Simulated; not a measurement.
Level of theory: DFT PBE, scalar-relativistic, plane waves, PAW. All cells share a 420 eV cutoff and Γ-centred k meshes spaced about 0.3 Å⁻¹ or finer (0.25 for metals, 2π included). Collinear spin where magnetic atoms keep a moment.

These are static total energies at zero pressure.

Two forms of GaO3 were relaxed alike.

A. (no moments)

```
CELL_PARAMETERS angstrom
2.02777 -2.10973 0.00000
2.02777 2.10973 0.00000
-0.80781 0.00000 4.68538
ATOMIC_POSITIONS crystal
Ga 0.50000 0.50000 0.00000
O 0.00000 0.00000 0.00000
O 0.62890 0.62890 0.43259
O 0.37110 0.37110 0.56741
```

B. (ferromagnetic moments up to 0.5 μB)

```
CELL_PARAMETERS angstrom
3.88313 0.00000 0.00000
0.00000 3.12591 0.00000
-1.76139 0.00000 8.12279
ATOMIC_POSITIONS crystal
Ga 0.19852 0.25000 0.89074
Ga 0.80148 0.75000 0.10926
O 0.10418 0.25000 0.41062
O 0.89582 0.75000 0.58938
O 0.27617 0.75000 0.05440
O 0.72383 0.25000 0.94560
O 0.13607 0.75000 0.73247
O 0.86393 0.25000 0.26753
```

Question: Which would you expect to be lower, and how large is the difference?

Answer: B is lower, by 111 meV/atom. A has space group C2/m (No. 12), 10.0 Å³/atom and no gap on its mesh; B has space group P2_1/m (No. 11), 12.3 Å³/atom and a gap of 0.03 eV. A and B both hold O–O pairs. Their magnetic states differ too, which can make part of the margin. In A, around Ga lie 6 O at 2.03–2.11 Å; around O on a site of symmetry 2/m lie 4 Ga at 2.03–2.11 Å; O on a site of symmetry m is surrounded by 1 O at 1.32 Å and 1 Ga at 2.03 Å. In B, Ga is surrounded by 6 O at 1.99–2.05 Å; O on its first site is surrounded by 1 O at 1.35 Å; O on its second site is surrounded by 4 Ga at 1.99–2.05 Å; 1 more site not described. Both come from trial cells of a structure search.

Weakly bound directions are ill-defined at this level, which has no dispersion term (P2_1/m), and this can change margins and order among such cells. In C2/m an odd number of electrons in the primitive cell allows no gap without spin; a larger cell or a magnetic state could open one. A magnetic state wasn't ruled out in cells without spin, among them C2/m. Another magnetic order may lie lower. Small gaps are read on the mesh alone, and bands can cross between its points. Cells relaxed within their symmetry can be saddle points.

Wall time of the runs, where recorded: PBE single point (2 runs, 4 atoms), 7.8 to 8.1 s each on one thread; PBE phonon run, 14 min on 3 threads; PBE cell relaxation (2 runs, 4 to 8 atoms), 95 s to 30 min each on one thread. They ran on Intel Xeon at 2.7 GHz. Launch command of the longest: `dft run input.yaml --threads 1 --pin off --max-ram 2560MiB --backend cpu --events-out ev --progress --plain --runs-dir out`. This isn't a like-for-like benchmark. The hosts were shared with other jobs. The program was a development build.
